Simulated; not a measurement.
Level of theory: DFT PBE, scalar-relativistic, plane waves, PAW. All cells share a 420 eV cutoff and Γ-centred k meshes spaced at most about 0.3 Å⁻¹ (about 0.25 or finer for metals, 2π included). No spin polarisation.

These are static total energies at zero pressure.

Question: Which of these relaxed structures of Ba3Mg is the lowest in energy?
A.

Space group Pm-3m (No. 221). a = 5.865 Å, b = 5.865 Å, c = 5.865 Å, α = 90.00°, β = 90.00°, γ = 90.00°
| atom | site | symmetry | x | y | z |
| --- | --- | --- | --- | --- | --- |
| Ba | 3c | 4/mm.m | 0.0000 | 0.5000 | 0.5000 |
| Mg | 1a | m-3m | 0.0000 | 0.0000 | 0.0000 |

B.

Space group Im-3m (No. 229). a = 7.414 Å, b = 7.414 Å, c = 7.414 Å, α = 90.00°, β = 90.00°, γ = 90.00°
```
atom  site  symmetry       x       y       z
  Ba    6b    4/mm.m  0.0000  0.0000  0.5000
  Mg    2a      m-3m  0.0000  0.0000  0.0000
```

Answer: A. The other, B, lies 244 meV/atom higher. Forms: A Cu3Au (L1_2) type, Pm-3m; B Im-3m. Counting all near atoms (those within 1.25 times the shortest distance at each site): A has Ba 12, Mg 12; B has Ba 6, Mg 6. Both come from invented guesses. Even the lowest of the cells shown lies +0.06 eV/atom against the elements.

Cells relaxed within their symmetry can be saddle points. Some types were kept out of the candidates beforehand, so the set may lack a known form.
